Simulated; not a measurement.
# LaMnSbO: the cost of one run

Computed with an electronic-structure code (DFT PBE+U (U_eff = 3.9 eV on Mn 3d), scalar-relativistic, plane waves, PAW, unless a step's input says otherwise).

## 1. The starting structure

Symmetry: P4/nmm, No. 129, tetragonal system. Conventional cell: a = 4.320 Å, b = 4.320 Å, c = 9.729 Å, α = 90.00°, β = 90.00°, γ = 90.00°. La (site symmetry 4mm) has 4 O at 2.43 Å as nearest neighbours. Mn (site symmetry -4m2) is surrounded by 4 Sb at 2.84 Å and 4 Mn at 3.05 Å. Sb (site symmetry 4mm) has 4 Mn at 2.84 Å as nearest neighbours. Around O (site symmetry -4m2) lie 4 La at 2.43 Å.

Coordinates:

```xyz
8
Lattice="4.3201 0.0000 0.0000 0.0000 4.3201 0.0000 0.0000 0.0000 9.7295" Properties=species:S:1:pos:R:3 pbc="T T T"
La    0.0000    2.1600    8.6179
La    2.1600    0.0000    1.1116
Mn    0.0000    0.0000    4.8647
Mn    2.1600    2.1600    4.8647
Sb    2.1600    0.0000    6.7014
Sb    0.0000    2.1600    3.0280
O     2.1600    2.1600    0.0000
O     0.0000    0.0000    0.0000
```

Starting moments: Mn 5.00 μB.

## 2. First run, at the start cell

Contents of input.yaml:

```yaml
crystal:
  lattice:
    - [4.320066, 0.0, 0.0]
    - [0.0, 4.320066, 0.0]
    - [0.0, 0.0, 9.729454]
  atoms:
    - { symbol: La, position: [0.0, 0.5, 0.885753] }
    - { symbol: La, position: [0.5, 0.0, 0.114247] }
    - { symbol: Mn, position: [0.0, 0.0, 0.5], spin: 5.0 }
    - { symbol: Mn, position: [0.5, 0.5, 0.5], spin: 5.0 }
    - { symbol: Sb, position: [0.5, 0.0, 0.688779] }
    - { symbol: Sb, position: [0.0, 0.5, 0.311221] }
    - { symbol: O, position: [0.5, 0.5, 0.0] }
    - { symbol: O, position: [0.0, 0.0, 0.0] }
basis:
  ecutwfc: 420
  ecutrho_ratio: 4
kpoints:
  mp_grid: { grid: [3, 3, 2] }
hamiltonian:
  xc: pbe
  hubbard: { sites: [{ species: Mn, l: d, u_eff: 3.9 }] }
scf:
  occupations: { method: gaussian, width: 0.05 }
output:
  forces: true
  stress: true
  eigenvalues: true
  populations: true
  hubbard: { sites: [{ species: La, l: f }, { species: Mn, l: d }] }
magnetization:
  spin_polarized: true
```

The run is started by

```sh
$ dft run input.yaml --threads 4 --pin off --max-ram 10240MiB --backend cpu --events-out ev --progress --plain --runs-dir out
```

What time and memory should one allow on 4 threads of Arm Neoverse V1, shared host?

About 7.8 s, with a peak of 0.81 GiB.
